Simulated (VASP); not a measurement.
The system is TcO2.

```
Tc O
1.0
     0.00000    2.45069    2.45069
     2.45069    0.00000    2.45069
     2.45069    2.45069    0.00000
Tc O
1 2
Direct
  0.00000 0.00000 0.00000
  0.25000 0.25000 0.25000
  0.75000 0.75000 0.75000
```

The cell comes from a database or a generator and needn't be the stable form of this composition.

Base run:

* Program: VASP 6.6.1
* Functional: PBEsol
* Potentials or basis: VASP PAW PBE potentials, release 64 (Tc_pv, O)
* Cutoff: 520 eV
* k mesh: 7 × 7 × 7
* Occupations: gaussian, width 0.05 eV
* Spin: collinear spin, ferromagnetic start
* Starting moments: [0.5, 0.0, 0.0] μB
* Hubbard terms: Tc d U = 7 eV

Its results: pressure -7.9 GPa; site moments Tc +0.91; O +0.06 μB.

The run is repeated on the same cell with these changes: further incar settings from ALGO = Fast; EDIFF = 1e-06; NBANDS = 24 to ALGO = Fast; EDIFF = 1e-07; fixed moment from none to 2 μB. What comes out?

Pressure 4.5 GPa; site moments Tc +2.34; O -0.13 μB.

Caveats: the PAW data sets were made with another functional, which shifts forces and pressure a little; the moment is held away from its start (some runs); the total moment is fixed, so each spin has its own Fermi level (some runs).

Run times: of two timed runs behind this (PBEsol+U single point; inputs of 3 atoms), the shorter took 36 s of wall time and the longer 45 s, on one MPI rank of Intel Xeon Platinum 8259CL (Skylake/Cascade Lake). Launch command: `mpirun -np 1 vasp_std > vasp.out`. The hosts were shared with other jobs.
